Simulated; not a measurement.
2 distorted cells of Mn3N, built from the Cu3Au structure. All-electron LAPW; functional PBE; scalar-relativistic, Dirac core shells, point nuclei. Coarse mesh: 2×2×2 (half-step shift), σ = 0.15 eV (Fermi–Dirac). For a metal, stress, forces and moments on so few k-points can be far from the converged ones. No spin polarisation. With Mn in the cell, a run with spin could end lower.

Question: Order these from lowest to highest E − TS per atom, as computed on this mesh.
A.
8.07 Å³ an atom
```xyz
4
Lattice="3.1651 0.1302 -0.0135 0.1302 3.3498 0.0031 -0.0135 0.0031 3.0503" Properties=species:S:1:pos:R:3 pbc="T T T"
N     0.8387    0.4703    1.8851
Mn    0.6881    2.4537    3.3305
Mn    2.0581    0.9389    3.1895
Mn    2.4587    2.4084    1.8757
```
B.
10.15 Å³ an atom
```xyz
4
Lattice="3.5003 0.0269 -0.0388 0.0269 3.5609 0.0046 -0.0388 0.0046 3.2567" Properties=species:S:1:pos:R:3 pbc="T T T"
N     2.2209    1.9658    2.3901
Mn    2.4700    3.7124    4.3838
Mn    4.3276    1.9547    4.2974
Mn    4.2735    3.5875    2.6913
```

Answer: B (lowest), A (+0.42 eV an atom).

From the lowest up, pressure and r.m.s. force: -0.7 GPa, 0.82 eV/Å; 85.7 GPa, 2.11 eV/Å.
